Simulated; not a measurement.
What a trial cell of In2As3 relaxes into

The calculation used DFT PBE, scalar-relativistic, plane waves, PAW. Cutoff 420 eV, Γ-centred k mesh, Gaussian smearing, no spin polarisation in the final step.

The start puts In2As3 on the sites of a reported Mg3P2 cell (Pn-3m, No. 224), with In in place of P, As in place of Mg, at a guessed volume.

```
In As
1.0
     6.33571    0.00000    0.00000
     0.00000    6.33571    0.00000
     0.00000    0.00000    6.33571
In As
4 6
Direct
  0.25000 0.25000 0.25000
  0.25000 0.75000 0.75000
  0.75000 0.75000 0.25000
  0.75000 0.25000 0.75000
  0.00000 0.50000 0.50000
  0.00000 0.50000 0.00000
  0.50000 0.00000 0.50000
  0.00000 0.00000 0.50000
  0.50000 0.00000 0.00000
  0.50000 0.50000 0.00000
```

Cell and atoms relax at zero pressure; the relaxation can't lower the symmetry of the start. After a coarse first stage the cell is made exact in the group found at 0.06 Å.

Formation energies are uncorrected and refer to the elements' standard structures at the same level.

Question: Which crystal results?

Answer: It keeps Pn-3m (No. 224). Conventional cell: a = 6.558 Å. In is coordinated by 6 As at 2.84 Å; As has 4 In at 2.84 Å and 4 As at 3.28 Å.

```cif
data_structure
_symmetry_space_group_name_H-M 'Pn-3m:1'
_symmetry_Int_Tables_number 224
_cell_length_a 6.5579
_cell_length_b 6.5579
_cell_length_c 6.5579
_cell_angle_alpha 90.000
_cell_angle_beta 90.000
_cell_angle_gamma 90.000
_cell_volume 282.03
loop_
_atom_site_label
_atom_site_type_symbol
_atom_site_symmetry_multiplicity
_atom_site_Wyckoff_symbol
_atom_site_fract_x
_atom_site_fract_y
_atom_site_fract_z
_atom_site_occupancy
In1 In 4 b 0.25000 0.25000 0.25000 1
As1 As 6 d 0.00000 0.50000 0.50000 1
```

Question: What are its volume, energy, density and gap?

Answer: The volume per atom is 28.20 Å³ and the density is 5.35 g/cm³. The energy over the elements is 0.19 eV/atom. The gap on the 6×6×6 mesh is 0 eV (a metal).

The final run used a 6×6×6 mesh on its 10-atom cell and 0.10 eV smearing. For metals, differences of a few meV/atom aren't resolved. Symmetry constrained the relaxation, so the result can be a saddle point. The steps took about 6 core-minutes in all.